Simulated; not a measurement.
# Levels of theory for MgF2 (1T monolayer)

All numbers come from an electronic-structure code. The cell comes from a prototype generator: it can be a known phase or a hypothetical one. Spin polarisation is off.

Structure: MgF2 (1T monolayer), at its r2SCAN minimum. In-plane lattice: a = 3.062 Å, b = 3.062 Å, γ = 120.0°; thickness between the outer nuclei 1.87 Å. Mg has 6 F at 2.00 Å; F has 3 Mg at 2.00 Å.

Relaxed lattice by functional, symmetry kept:

| functional | k mesh | a (Å) | thickness (Å) |
| --- | --- | --- | --- |
| PBE | 12×12×1 | 3.110 | 1.88 |
| r2SCAN | 12×12×1 | 3.062 | 1.87 |
| PBEsol | 12×12×1 | 3.077 | 1.87 |
| LDA | 12×12×1 | 3.025 | 1.85 |
| HSE06 | 6×6×1 | 3.074 | 1.85 |

On this one geometry the levels give:

| level | k mesh | gap (eV) | kind | edges | least direct gap (eV) | rough cost |
| --- | --- | --- | --- | --- | --- | --- |
| LDA | 12×12×1 | 7.54 | indirect | K–Γ (0.50) → Γ | 7.81 | 12 core-seconds |
| PBE | 12×12×1 | 7.66 | indirect | K–Γ (0.50) → Γ | 7.93 | 14 core-seconds |
| r2SCAN | 12×12×1 | 8.70 | indirect | K–Γ (0.50) → Γ | 8.95 | 30 core-seconds |
| HSE06 | 6×6×1 | 9.84 | indirect | K–Γ (0.50) → Γ | 10.09 | 4 core-minutes |
| PBE0 | 6×6×1 | 10.60 | indirect | K–Γ (0.50) → Γ | 10.85 | 4 core-minutes |

PBE: smearing of 0.02 eV; the others have fixed occupations.
Wave cutoffs: 420 eV, 500 eV (r2SCAN).
Points off the special ones are mesh points or PBE's searched band edges, reused at the other levels. Set aside, since their points miss a band edge that the other levels read or their mesh is too coarse: LC-ωPBE, Hartree-Fock.
Costs come from shared machines and give only the order; PBE's includes the band path.

HSE06 gives an indirect gap of 9.84 eV, from K–Γ (0.50 of the way from K) to Γ; the least direct gap is 10.09 eV at Γ.

r2SCAN covers 48 % of the step from PBE to HSE06, while HSE06 needs about 8 times r2SCAN's cost (on a coarser mesh). Among these functionals the gap stays indirect.

The meshes of the hybrids are coarse, so their gaps aren't converged to the digits shown.
